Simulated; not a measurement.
Input and output of a single-point calculation on SnS in the rocksalt structure (PBE). The cell was relaxed with r2SCAN and then strained (epitaxial +3.0 % in the xy plane, free normal strain -0.92 %), with the atoms relaxed again with r2SCAN; k points keep the names of the unstrained zone.

Input (YAML):
```yaml
crystal:
  lattice:
    - [0.0, 2.990672177, 2.8767516554]
    - [2.990672177, 0.0, 2.8767516554]
    - [2.990672177, 2.990672177, 0.0]
  atoms:
    - { symbol: Sn, position: [0.0, 0.0, 0.0] }
    - { symbol: S, position: [0.5, 0.5, 0.5] }
kpoints:
  mp_grid: { grid: [8, 8, 8] }
  band_path:
    path:
      - [0.0, 0.0, 0.0]
      - [0.5, 0.0, 0.5]
      - [0.625, 0.25, 0.625]
      - [0.375, 0.375, 0.75]
      - [0.5, 0.5, 0.5]
      - [0.5, 0.25, 0.75]
      - [0.5, 0.475, 0.525]
      - [-0.041911, 0.010254, 0.48348]
      - [-0.048991, -0.038818, 0.479818]
    npoints: 1
hamiltonian:
  xc: pbe
scf:
  occupations: { method: fermi_dirac, width: 0.02 }
  n_extra_bands: 4
output:
  forces: true
  stress: true
  eigenvalues: true
```

Run as `dft run input.yaml --threads 2 --pin off --max-ram 20275MiB --backend cpu --events-out ev --progress --plain --runs-dir out`. It took 1.1 s on 2 threads of AMD EPYC 7R13 Processor (Zen 3) (shared host), load about 2.9 per core; peak host memory 0.56 GiB.

Output, abridged:
```
Pseudopotential: Sn, paw, valence charge 14, recommended cutoff 420 eV (normal)
Pseudopotential: S, paw, valence charge 6, recommended cutoff 420 eV (normal)
Functional definition: PBE
Crystal: 2 atoms, lattice volume = 51.460 Å³
Basis set: ecut = 420 eV, 981 PW (Γ)
Bands: 14, of which v1, the nominal top of the filled ones, is band 10 counted from 1 (9 counted from 0)
Symmetry: 16 space group operations
Space group: I4/mmm (ITA 139)
k-points: 59 of 512
preconditioner: auto → none  [σ=0.020 eV  ℏωp=23.1 eV]
SCF 1 converged in 6 iterations: F = -6927.077782 eV  dr2 = 1.92e-9
NSCF: frozen V_eff on 9 k-points
SCF converged after 6 iterations
Free energy (F): -6927.077782 eV
Fermi energy:    8.184632 eV
--- Per-component energies (eV) ---
  E_band       = -113.841896
  E_kinetic    = 289.759594
  E_local      = -1098.198082
  E_nonlocal   = -4.498543
  E_hartree    = 617.794475
  E_xc         = -479.968654
  E_vxc        = -183.308929
  E_paw        = -4732.265880
  E_vpaw       = -353.183013
  E_ewald      = -1519.700693
--- Stress (GPa, compression-positive) ---
       -2.721355       0.000000       0.000000
        0.000000      -2.721355       0.000000
        0.000000       0.000000       1.400869
  P = ⅓ Tr σ = -1.3473 GPa (-13.473 kbar)
```

bands.tsv, columns around the gap (it counts bands from 0):
```tsv
# k_distance	band_5	band_6	band_7	band_8	band_9	band_10	band_11	band_12	band_13
# fermi_ev = 8.184632
# [0, 0, 0] at k_distance = 0.000000
# [0.5, 0, 0.5] at k_distance = 1.050464
# [0.625, 0.25, 0.625] at k_distance = 1.429284
# [0.375, 0.375, 0.75] at k_distance = 2.076874
# [0.5, 0.5, 0.5] at k_distance = 2.737241
# [0.5, 0.25, 0.75] at k_distance = 3.494881
# [0.5, 0.475, 0.525] at k_distance = 4.176757
# [-0.041911, 0.010254, 0.48348] at k_distance = 5.238756
# [-0.048991, -0.038818, 0.479818] at k_distance = 5.323650
# levels_relative_to = fermi_ev
0.000	-13.887	-5.241	-2.911	-2.562	-2.562	4.053	4.053	4.946	5.680
1.050	-12.661	-6.048	-5.704	-4.154	-3.734	3.009	4.564	4.834	5.429
1.429	-12.640	-7.193	-5.291	-3.488	-2.660	2.664	3.480	4.325	5.436
2.077	-12.563	-7.104	-5.410	-3.590	-2.892	2.716	3.279	4.820	5.179
2.737	-12.896	-8.248	-2.497	-2.451	-0.207	0.207	1.123	1.357	7.934
3.495	-12.562	-6.975	-5.086	-4.986	-1.432	1.402	3.977	4.344	7.008
4.177	-12.889	-8.229	-2.599	-2.508	-0.095	-0.050	1.209	1.623	7.856
5.239	-12.889	-8.226	-2.648	-2.494	-0.057	-0.057	1.336	1.508	7.876
5.324	-12.890	-8.223	-2.596	-2.523	-0.087	-0.087	1.178	1.704	7.844
```
In order the rows are Γ, X, U, K, L, W, (1/2, 0.475, 0.525), (-0.042, 0.010, 0.483), (-0.049, -0.039, 0.480).

PBE gives no gap: the lowest nominally empty band dips 0.03 eV below the top of the last filled one (its bottom at k = (-0.049, -0.039, 0.480), the top at k = (-0.042, 0.010, 0.483)), so the cell is a metal or semimetal at this level. The gap is the least over the mesh and the extra points. With the atoms held, the mean pressure is -1.35 GPa (compression positive).

The cell comes from a prototype generator: it can be a known phase or a hypothetical one. Spin polarisation is off.

Spin-orbit coupling is left out, which matters wherever the heavy atoms make up the band edges.
